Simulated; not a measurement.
Computed with DFT PBE, scalar-relativistic, plane waves, PAW. All cells share a 420 eV cutoff and Γ-centred k meshes spaced about 0.3 Å⁻¹ or finer (0.25 for metals, 2π included). Collinear spin where magnetic atoms keep a moment.

All energies are static (0 K, no zero-point motion).

Compare these two cells of Ni2TeO2, each relaxed at this level.

A. (no moments)

```
Ni Te O
1.0
    -1.74277    1.78670    5.55187
     1.74277   -1.78670    5.55187
     1.74277    1.78670   -5.55187
Ni Te O
2 1 2
Cartesian
  0.0000 1.7867 3.6331
  1.7428 0.0000 1.9188
  0.0000 0.0000 0.0000
  0.0000 0.0000 3.2125
  0.0000 0.0000 7.8912
```

B. (ferromagnetic moments up to 0.4 μB)

```
Ni Te O
1.0
    -1.84761    1.84761    6.13682
     1.84761   -1.84761    6.13682
     1.84761    1.84761   -6.13682
Ni Te O
2 1 2
Direct
  0.20725 0.20725 0.00000
  0.79275 0.79275 0.00000
  0.00000 0.00000 0.00000
  0.75000 0.25000 0.50000
  0.25000 0.75000 0.50000
```

Question: Which form is favoured at zero pressure, and by what margin per atom?

Answer: A is lower, by 50 meV/atom. A has space group Immm (No. 71), 13.8 Å³/atom and no gap on its mesh; B has space group I4/mmm (No. 139), 16.8 Å³/atom and no gap. Counting O or Te atoms around Ni (for each partner element, those within 1.25 times its shortest distance or 1.15 times the sum of covalent radii, where it is the nearest in units of that sum or under 1.3; a plus sign parts groups by distance over the sum of covalent radii), A has Ni 4+2 and B has Ni 5. Their magnetic states differ too. The denser one is the lower, and pressure would at first widen the difference. Both come from trial cells of a structure search.

Spin–orbit coupling, which can matter for Te, is left out. A magnetic state wasn't ruled out in cells without spin, among them Immm. No Hubbard U is applied to the 3d shell of Ni. The magnetic state reached may not be the lowest. With atoms moved at random, A came back. B had no clear such test and can be a saddle point. Some types were kept out of the candidates beforehand, so the set may lack a known form.

Run times: 4 of the runs behind this (1 unconverged or failed) lasted 1.8 to 5.5 min of wall time each, on 1 to 3 threads of Intel Xeon 6975P-C (Granite Rapids). For example: PBE cell relaxation (2 runs, 5 atoms), 1.8 to 3.1 min each on one thread; PBE phonon run, 5.5 min on 3 threads. Launch command of the longest: `dft run input.yaml --threads 3 --pin off --max-ram 7680MiB --backend cpu --events-out ev --progress --plain --runs-dir out`. The times give a sense of scale, and aren't a controlled comparison. The hosts were shared, and the program was a development build.
